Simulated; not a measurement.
Steps from a short run of molecular dynamics on a 2×2×1 supercell (16 atoms) of ZnCdS2 (ordering on zincblende), relaxed with r2SCAN; forces from PBEsol in a PAW code, 2×2×2 mesh, Fermi-Dirac smearing of 0.039 eV, Langevin thermostat and barostat (NPT), set at 450 K. Classical nuclei, no spin polarisation; a few dozen steps show the first response, not equilibrium. The structure comes from a prototype and may be hypothetical.

**Question.** At 28 fs the positions in Å are
```
cell (Å): 7.822 0.000 0.000; 0.000 7.822 0.000; 0.000 0.000 5.634
Zn   0.044   0.138  -0.164
S    0.063   1.989   1.265
Cd   1.956   1.911   2.802
S    1.940   0.051   4.406
Zn  -0.051   3.911  -0.007
S   -0.073   5.876   1.259
Cd   1.970   5.853   2.825
S    1.903   3.902   4.433
Zn   3.844   0.048   0.031
S    3.827   1.859   1.332
Cd   5.986   1.933   2.822
S    5.836   0.103   4.458
Zn   3.974   3.985  -0.017
S    3.925   5.761   1.271
Cd   5.827   5.866   2.844
S    5.838   3.887   4.257
```
What are the forces, and how far does the free energy (smearing included) lie above that of step 0, with the atoms on their sites?

**Answer.** 39.2 meV an atom; forces in eV/Å:
```
cell (Å), as above: 7.822 0.000 0.000; 0.000 7.822 0.000; 0.000 0.000 5.634
Zn  -0.719  -0.492   1.128
S   -0.487  -0.137  -0.250
Cd  -0.147   0.556   0.624
S    0.593  -0.652  -0.732
Zn  -0.127   0.324   0.106
S    0.404   0.402  -0.063
Cd  -0.425  -0.126  -0.044
S    0.457  -0.020  -0.446
Zn   0.274  -0.567   0.157
S    1.221   0.926  -0.235
Cd  -0.565  -0.244  -0.616
S   -0.179  -0.741  -0.471
Zn  -0.420  -1.147  -0.277
S   -0.266   1.175   0.189
Cd   0.283   0.639   0.046
S    0.103   0.105   0.883
```

Cost: the PBEsol dynamics run behind this (16 atoms in its input) needed 3.1 min of wall time on 4 threads of Arm Neoverse V1, with a peak memory of 1.4 GiB. Launch command: `dft run input.yaml --threads 4 --pin off --max-ram 3686MiB --backend cpu --events-out ev --progress --plain --runs-dir out`. The host was shared, and the program was a development build.
